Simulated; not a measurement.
## Formation energy of HfS2 (CdCl2-type structure)

Computed with an electronic-structure code (plane waves, PAW, 420 eV cutoff): PBEsol, scalar-relativistic, no spin polarisation, Γ-centred 10×10×10 mesh, 0.05 eV Gaussian smearing; PAW files: the program's generated set soft_2.

This is a trial structure made by placing the elements on a prototype's sites, so it needn't be the stable form.

Symmetry: R-3m, No. 166, trigonal system. Conventional cell: a = 3.597 Å, b = 3.597 Å, c = 18.561 Å, α = 90.00°, β = 90.00°, γ = 120.00°. Around Hf (site symmetry -3m) lie 6 S at 2.53 Å. S (site symmetry 3m) has 3 Hf at 2.53 Å as nearest neighbours. (Neighbours are counted to 15 % beyond the shortest distance.)

The elements were computed in their standard states with the same datasets, cutoff and functional. Absolute energies hang on the potentials; compare differences alone.

Energy of the relaxed cell (3 atoms, smearing extrapolated to zero): -17372.560 eV. Elements, in eV/atom: Hf -15598.025, S -884.892.

What is the formation energy?

[-17372.560 − (1 × -15598.025 + 2 × -884.892)] / 3 = -1.58 eV/atom, or -153 kJ per mole of atoms.

The value is for 0 K, without zero-point energy. Uncorrected semilocal values for oxides, chalcogenides and halides often miss by tenths of an eV an atom. A negative value shows stability against the elements alone, not against other compounds or structures.

Formal charges Hf⁴⁺, S²⁻ balance and leave closed shells on every ion, so a band insulator is expected, and the gap is 0.87 eV.

Kohn–Sham gaps of semilocal functionals lie under measured ones, often by a third or more. These numbers lack spin–orbit coupling. The structure is built of weakly bound layers, and this functional has no dispersion term, so their spacing and all that hangs on it (volume, the soft elastic constants, low modes, dielectric constants) are poorly given.

Time and hardware: the PBEsol single point behind this (3 atoms in its input) took 11 s of wall time on 4 threads (processor not recorded). The program was a development build.
